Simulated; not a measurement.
Guessed and relaxed cells of Ga3SbSe4

The guess for Ga3SbSe4 was proposed by analogy with related compounds (P3m1, No. 156). Its size is a guess.

start:

Space group P3m1 (No. 156). a = 4.000 Å, b = 4.000 Å, c = 13.950 Å, α = 90.00°, β = 90.00°, γ = 120.00°
```tsv
atom	site	symmetry	x	y	z
Ga	1b	3m.	0.3333	0.6667	0.6060
Ga	1b	3m.	0.3333	0.6667	0.4300
Ga	1c	3m.	0.6667	0.3333	0.2440
Sb	1a	3m.	0.0000	0.0000	0.0000
Se	1b	3m.	0.3333	0.6667	0.1150
Se	1c	3m.	0.6667	0.3333	0.8850
Se	1a	3m.	0.0000	0.0000	0.6630
Se	1a	3m.	0.0000	0.0000	0.3730
```

Method: DFT PBE, scalar-relativistic, plane waves, PAW. Cutoff 420 eV, Gaussian smearing, Γ-centred meshes. Cell and atoms relax first on a coarse mesh, the cell is then made exact in the group found at 0.06 to 0.08 Å, and last on a converged mesh; the steps can't lower the symmetry of their start. No spin polarisation.

end:

Space group P3m1 (No. 156). a = 3.937 Å, b = 3.937 Å, c = 16.888 Å, α = 90.00°, β = 90.00°, γ = 120.00°
```tsv
atom	site	symmetry	x	y	z
Ga	1b	3m.	0.3333	0.6667	0.6017
Ga	1b	3m.	0.3333	0.6667	0.4549
Ga	1c	3m.	0.6667	0.3333	0.2031
Sb	1a	3m.	0.0000	0.0000	0.9920
Se	1b	3m.	0.3333	0.6667	0.1100
Se	1c	3m.	0.6667	0.3333	0.8983
Se	1a	3m.	0.0000	0.0000	0.6676
Se	1a	3m.	0.0000	0.0000	0.3883
```

The symmetry stays P3m1 (No. 156). The volume per atom grows by 17.3 %, from 24.2 to 28.3 Å³. The shortest distance goes from 2.44 Å (Ga–Se) to 2.48 Å (Ga–Ga). The ratio c/a of the conventional cell changes by a factor of 1.23.

- Volume per atom: 28.3 Å³
- Density: 4.7 g/cm³
- Energy over the elements: −0.395 eV/atom
- Gap on the 12×12×4 mesh of the 8-atom cell: 0.10 eV

Energies over the elements count from the elements' standard structures at the same level, with no fitted energy shifts. Whether it is stable depends on the other phases of the system, which aren't compared here.

The last run used Gaussian smearing of 0.02 eV. Weakly bound directions are ill-defined at this level, which has no dispersion term. These runs have no spin–orbit coupling, which can matter for Sb. Kohn–Sham gaps at this level usually fall short of measured ones. The missing spin–orbit coupling can work the other way here. The reference form of Se is held partly by dispersion forces, which this level lacks. Small gaps are read on the mesh alone, and bands can cross between its points. A later test with randomly moved atoms came back to the same energy, though modes that don't fit the test's cell weren't probed.

Of two of the runs behind this (PBE cell relaxation; inputs of 8 atoms), the shorter took 46 s of wall time and the longer 22 min, on one thread of Arm Neoverse V1. Launch command: `dft run input.yaml --threads 1 --pin off --max-ram 2560MiB --backend cpu --events-out ev --progress --plain --runs-dir out`. The hosts were shared with other jobs. The program was a development build.
